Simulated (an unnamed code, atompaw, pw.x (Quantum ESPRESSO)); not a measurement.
## Equation-of-state test of one PAW (atompaw) potential (molybdenum)

```json
{
  "Element": "Mo",
  "Generator": "atompaw 4.2.0.5",
  "Type": "PAW",
  "Functional": "LDA (PW92)",
  "Relativity": "scalar-relativistic",
  "Frozen core": "[Kr]",
  "Valence charge": "6",
  "Reference configuration": "4d5 5s1 5p0",
  "Partial waves": "5s (bound): rc 3.00 bohr; 5s channel at 3.65 Ry: rc 2.35 bohr; 5p (bound, empty): rc 3.00 bohr; 5p channel at 0.8 Ry: rc 3.00 bohr; 4d (bound): rc 2.50 bohr; 4d channel at 4.25 Ry: rc 2.50 bohr",
  "Local potential": "bessel scheme, radius 2.90 bohr",
  "Core correction": "smooth core density matched at 1.65 bohr",
  "Augmentation charge": "sinc compensation charge, radius 3.00 bohr; PAW radius 3.00 bohr; waves and projectors: modrrkj vanderbiltortho"
}
```

Atomic tests: cutoffs needed: 15 Ry and 25 Ry (the cutoffs (Ry, on a coarse ladder) from which the occupation-weighted sum of valence levels, in a spherical-Bessel basis at the reference potential, stays within 10 and 1 mRy of its value at 400 Ry); ghost test: no extra level below or beside the all-electron valence levels (s, p, d, f tested) (spherical-Bessel basis up to 400 Ry, 20 bohr box); lowest eigenvalue of the overlap operator: 0.01 (p channel).

Crystal test: bcc Mo in pw.x 7.5, no spin, 15³ k-points, Fermi–Dirac smearing 0.01 Ry, cutoffs 40/400 Ry. The reference is all-electron LAPW (unnamed code) with the same functional, mesh and smearing; V0 and B0 come from Birch–Murnaghan fits to the pressures at five volumes. Errors are pseudo minus all-electron; Δ is the rms difference of the E(V) curves that follow from these fits, minima aligned, over ±6 % about the mean V0. Mesh and smearing are coarse, so the numbers serve the comparison and aren't converged zero-temperature values; the lattice is a test structure that the element need not adopt.

All-electron: a0 = 3.113 Å (V0 = 15.08 Å³/atom), B0 = 291.6 GPa.

How far does the potential miss the all-electron equation of state?

converged, but broken (pressure over 100 GPa off). The pressure does not cross zero within the volumes sampled, so no fit is given. The largest radius (3.00 bohr) exceeds half the bond length (2.55 bohr), so the spheres overlap, which is one possible source of error among others. The pseudo pressure rises with volume over the whole range, a mechanical instability. A pressure error of this size marks a broken potential; the numbers have no physical meaning.

```csv
V (Å³/atom),P all-electron (GPa),P pseudo (GPa)
14.314,16.92,-202.78
14.690,8.05,-171.00
15.067,0.24,-144.37
15.444,-6.63,-121.82
15.820,-12.67,-102.86
```

At the middle volume, how do free energy and pressure move when the wave cutoff is lowered (ecutrho held at 400 Ry)?

```
cutoff (Ry)  shift of F (meV/atom)  shift of P (GPa)
         24               +13083.0           -574.63
         32                +1924.6            -59.73
```

Input at the middle volume:

```
&control
  calculation='scf', prefix='x', pseudo_dir='./', outdir='./tmp', tstress=.true., disk_io='low'
/
&system
  ibrav=0, nat=1, ntyp=1, ecutwfc=40, ecutrho=400, nbnd=10,
  occupations='smearing', smearing='fd', degauss=0.01
/
&electrons
  conv_thr=1e-09, mixing_beta=0.4, electron_maxstep=70
/
ATOMIC_SPECIES
Mo 1.0 Mo.UPF
CELL_PARAMETERS angstrom
  -1.55592598 1.55592598 1.55592598
  1.55592598 -1.55592598 1.55592598
  1.55592598 1.55592598 -1.55592598
ATOMIC_POSITIONS crystal
Mo 0.0000 0.0000 0.0000
K_POINTS automatic
15 15 15 0 0 0
```

```bash
pw.x < Mo.scf.in > Mo.scf.out
```

Lines of the output:

```
Message from routine setup:
     using ibrav=0 with symmetry is DISCOURAGED, use correct ibrav instead
     lattice parameter (alat)  =       5.0927  a.u.
     unit-cell volume          =     101.6772 (a.u.)^3
     number of electrons       =         6.00
     number of Kohn-Sham states=           10
     kinetic-energy cutoff     =      40.0000  Ry
     charge density cutoff     =     400.0000  Ry
     scf convergence threshold =      1.0E-09
     Exchange-correlation= SLA PW NOGX NOGC
     number of k points=   120  Fermi-Dirac smearing, width (Ry)=  0.0100
     iteration #  1     ecut=    40.00 Ry     beta= 0.40
     c_bands:  1 eigenvalues not converged
     total energy              =    -390.81566642 Ry
     estimated scf accuracy    <      14.34884765 Ry
     iteration #  2     ecut=    40.00 Ry     beta= 0.40
     negative rho (up, down):  1.572E-04 0.000E+00
     total energy              =    -389.91941774 Ry
     estimated scf accuracy    <       4.64361077 Ry
     iteration #  3     ecut=    40.00 Ry     beta= 0.40
     negative rho (up, down):  5.924E-03 0.000E+00
     total energy              =    -390.12693437 Ry
     estimated scf accuracy    <       0.00289196 Ry
     iteration #  4     ecut=    40.00 Ry     beta= 0.40
     c_bands:  1 eigenvalues not converged
     c_bands:  4 eigenvalues not converged
     c_bands:  3 eigenvalues not converged
     c_bands:  3 eigenvalues not converged
     c_bands:  3 eigenvalues not converged
     c_bands:  4 eigenvalues not converged
     c_bands:  2 eigenvalues not converged
     [... 85 repeated lines left out ...]
     negative rho (up, down):  4.254E-03 0.000E+00
     total energy              =    -390.25520668 Ry
     estimated scf accuracy    <       0.00340695 Ry
     iteration #  5     ecut=    40.00 Ry     beta= 0.40
     [... 25 repeated lines left out ...]
     negative rho (up, down):  5.986E-02 0.000E+00
     total energy              =    -390.26216955 Ry
     estimated scf accuracy    <       0.00266940 Ry
     iteration #  6     ecut=    40.00 Ry     beta= 0.40
     [... 7 repeated lines left out ...]
     negative rho (up, down):  4.476E-02 0.000E+00
     total energy              =    -390.26305850 Ry
     estimated scf accuracy    <       0.00405907 Ry
     iteration #  7     ecut=    40.00 Ry     beta= 0.40
     negative rho (up, down):  1.808E-02 0.000E+00
     total energy              =    -390.26278239 Ry
     estimated scf accuracy    <       0.00065485 Ry
     iteration #  8     ecut=    40.00 Ry     beta= 0.40
     [... 2 repeated lines left out ...]
     negative rho (up, down):  2.743E-02 0.000E+00
     total energy              =    -390.26331326 Ry
     estimated scf accuracy    <       0.00142767 Ry
     iteration #  9     ecut=    40.00 Ry     beta= 0.40
     negative rho (up, down):  3.288E-02 0.000E+00
     total energy              =    -390.26334562 Ry
     estimated scf accuracy    <       0.00009482 Ry
     iteration # 10     ecut=    40.00 Ry     beta= 0.40
     negative rho (up, down):  3.399E-02 0.000E+00
     total energy              =    -390.26334101 Ry
     estimated scf accuracy    <       0.00000552 Ry
     iteration # 11     ecut=    40.00 Ry     beta= 0.40
     negative rho (up, down):  3.110E-02 0.000E+00
     total energy              =    -390.26334763 Ry
     estimated scf accuracy    <       0.00002119 Ry
     iteration # 12     ecut=    40.00 Ry     beta= 0.40
     negative rho (up, down):  3.178E-02 0.000E+00
     total energy              =    -390.26334838 Ry
     estimated scf accuracy    <       0.00000175 Ry
     iteration # 13     ecut=    40.00 Ry     beta= 0.40
     negative rho (up, down):  3.173E-02 0.000E+00
     total energy              =    -390.26334840 Ry
     estimated scf accuracy    <          7.6E-09 Ry
     iteration # 14     ecut=    40.00 Ry     beta= 0.40
     negative rho (up, down):  3.173E-02 0.000E+00
     the Fermi energy is  -217.2370 ev
!    total energy              =    -390.26334840 Ry
     estimated scf accuracy    <          2.1E-11 Ry
     smearing contrib. (-TS)   =      -0.03798131 Ry
     The total energy is F=E-TS. E is the sum of the following terms:
     one-electron contribution =    -130.50267515 Ry
     hartree contribution      =      14.69783346 Ry
     xc contribution           =     -19.33648211 Ry
     ewald contribution        =     -22.27894499 Ry
     one-center paw contrib.   =    -232.80509829 Ry
     convergence has been achieved in  14 iterations
     negative rho (up, down):  3.173E-02 0.000E+00
          total   stress  (Ry/bohr**3)                   (kbar)     P=    -1443.73
```

The run at the middle volume (120 k-points, 14 iterations) took about 21 s on one core of a shared host (Intel(R) Xeon(R) Platinum 8488C, 192 threads, 744 GiB, load 45).
